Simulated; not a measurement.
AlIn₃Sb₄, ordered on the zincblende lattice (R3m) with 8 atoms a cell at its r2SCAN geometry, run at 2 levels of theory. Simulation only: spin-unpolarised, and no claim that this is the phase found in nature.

The r2SCAN input:
```yaml
crystal:
  lattice:
    - [2.2843874584, 1.318891714, 14.9174258127]
    - [-2.2843874584, 1.318891714, 14.9174258127]
    - [0.0, -2.6377834281, 14.9174258127]
  atoms:
    - { symbol: Al, position: [0.9998900661, -0.0001099339, -0.0001099339] }
    - { symbol: In, position: [0.2519618573, 0.2519618573, 0.2519618573] }
    - { symbol: In, position: [0.5000402754, 0.5000402754, 0.5000402754] }
    - { symbol: In, position: [0.7482580138, 0.7482580138, 0.7482580138] }
    - { symbol: Sb, position: [0.3155306871, 0.3155306871, 0.3155306871] }
    - { symbol: Sb, position: [0.5632899723, 0.5632899723, 0.5632899723] }
    - { symbol: Sb, position: [0.8114541257, 0.8114541257, 0.8114541257] }
    - { symbol: Sb, position: [0.0595750023, 0.0595750023, 0.0595750023] }
kpoints:
  mp_grid: { grid: [6, 6, 6] }
  band_path:
    path:
      - [0.0, 0.0, 0.0]
      - [-0.5, -0.5, -0.5]
      - [-0.5, -0.1718778847, -0.8281221153]
      - [-0.1718778847, 0.1718778847, -0.5]
      - [0.0, 0.0, -0.5]
      - [0.0, 0.3359389424, -0.3359389424]
      - [-0.3359389424, 0.0, -0.6640610576]
      - [-0.5, 0.0, -0.5]
    npoints: 1
hamiltonian:
  xc: r2scan
scf:
  occupations: { method: fermi_dirac, width: 0.02 }
  n_extra_bands: 6
output:
  forces: true
  stress: true
  eigenvalues: true
```

Main results, then, where recorded, the levels near the gap in eV from the Fermi energy (columns number the bands from 0), one row a point of the path (Γ, T, H₂, H₀, L, S₀, S₂, F):
```
Crystal: 8 atoms, lattice volume = 269.665 Å³
Symmetry: 6 space group operations
Space group: R3m (ITA 160)
```
```
Basis set: ecut = 500 eV, 6853 PW (Γ), FFT grids on a1−a3, a2−a3, a3
k-points: 32 of 216 (time reversal used)
SCF converged after 8 iterations
Free energy (F): -43374.261810 eV
Fermi energy:    6.872004 eV
--- Forces (eV/Å), atoms counted from 1 ---
  atom   1  Al      0.00000      0.00000    -0.00047
  atom   2  In      0.00000      0.00000      0.00026
  atom   3  In      0.00000      0.00000    -0.00021
  atom   4  In      0.00000      0.00000      0.00035
  atom   5  Sb      0.00000      0.00000    -0.00049
  atom   6  Sb      0.00000      0.00000    -0.00014
  atom   7  Sb      0.00000      0.00000      0.00057
  atom   8  Sb      0.00000      0.00000      0.00012
--- Stress (GPa, compression-positive) ---
       -0.004312       0.000000       0.000000
        0.000000      -0.004312       0.000000
        0.000000       0.000000      -0.007596
  P = ⅓ Tr σ = -0.0054 GPa (-0.054 kbar)
```
```tsv
band_46	band_47	band_48	band_49	band_50	band_51	band_52	band_53
-0.725	-0.725	-0.333	-0.214	-0.214	0.190	0.642	1.017
-1.009	-0.516	-0.516	-0.338	-0.338	0.599	0.924	1.120
-3.206	-2.249	-2.206	-2.043	-1.958	1.838	1.964	2.541
-3.206	-2.249	-2.206	-2.043	-1.958	1.838	1.964	2.541
-2.269	-2.138	-2.087	-1.539	-1.426	1.180	1.539	1.596
-3.195	-2.294	-2.157	-2.080	-1.923	1.768	2.110	2.336
-3.195	-2.294	-2.157	-2.080	-1.923	1.768	2.110	2.336
-2.526	-2.051	-1.896	-1.273	-1.229	0.663	1.199	1.329
```

The r2SCAN gap is direct at Γ: 0.40 eV.

**Question.** In the first input these blocks are replaced (the band path and keys that only write files left aside):
```yaml
kpoints:
  mp_grid: { grid: [4, 4, 4] }
hamiltonian:
  xc: hse06
```
What comes out?

**Answer.**
```
Basis set: ecut = 420 eV, 5329 PW (Γ), FFT grids on a1−a2, a2, −a2+a3
k-points: 13 of 64 (time reversal used)
Exchange kernel: α = 0.2500, screened, ω = 0.2079 Å⁻¹, Wigner–Seitz truncation, v(0) = 1043.2206 eV·Å³, q-mesh 4×4×4
hybrid outer 1: dexx = +3.323e-2 eV, tail = 1.31e-4 eV
hybrid outer 2: dexx = +1.770e-6 eV, tail = 2.41e-8 eV, Δε = 1.35e-3 eV, ΔF = 2.88e-3 eV/Å
hybrid SCF converged: 2 outer / 17 inner (+13 warm-up)
Free energy (F): -43299.517842 eV
Fermi energy:    6.833068 eV
--- Forces (eV/Å), atoms counted from 1 ---
  atom   1  Al      0.00000      0.00000      0.01175
  atom   2  In      0.00000      0.00000      0.00241
  atom   3  In      0.00000      0.00000    -0.00255
  atom   4  In      0.00000      0.00000    -0.00998
  atom   5  Sb      0.00000      0.00000    -0.00323
  atom   6  Sb      0.00000      0.00000      0.00229
  atom   7  Sb      0.00000      0.00000      0.00286
  atom   8  Sb      0.00000      0.00000    -0.00360
--- Stress (GPa, compression-positive) ---
        0.074075       0.000000       0.000000
        0.000000       0.074075       0.000000
        0.000000       0.000000      -0.435926
  P = ⅓ Tr σ = -0.0959 GPa (-0.959 kbar)
```
```tsv
band_46	band_47	band_48	band_49	band_50	band_51	band_52	band_53
-0.864	-0.864	-0.424	-0.337	-0.337	0.319	0.791	1.206
-1.167	-0.647	-0.647	-0.462	-0.462	0.744	1.112	1.303
-3.463	-2.442	-2.396	-2.225	-2.138	2.042	2.164	2.786
-3.463	-2.442	-2.396	-2.225	-2.138	2.042	2.164	2.786
-2.488	-2.312	-2.261	-1.713	-1.598	1.354	1.736	1.798
-3.450	-2.489	-2.347	-2.262	-2.101	1.966	2.328	2.539
-3.450	-2.489	-2.347	-2.262	-2.101	1.966	2.328	2.539
-2.739	-2.253	-2.090	-1.417	-1.391	0.826	1.374	1.499
```
HSE06 gives a direct gap of 0.66 eV at Γ. The mean stress, -0.1 GPa, is small, and the program warns that its thresholds are loose for a hybrid's stress.

Small level splittings and stresses of the hybrids carry the error of their coarser meshes.

Totals of different functionals can't be compared.

Spin-orbit coupling is left out, which matters wherever the heavy atoms make up the band edges.

Timing: 5 timed runs behind this (inputs of 8 atoms) needed 52 s to 14 min of wall time each (median 1.9 min), on 4 threads of Arm Neoverse N1. For example: r2SCAN single point, 58 s; r2SCAN relaxation, 5.7 min; HSE06 single point, 14 min. Launch command: `dft run input.yaml --threads 4 --pin off --max-ram 6451MiB --backend cpu --events-out ev --progress --plain --runs-dir out`. This isn't a like-for-like benchmark. The hosts were shared with other jobs. The program was a development build.
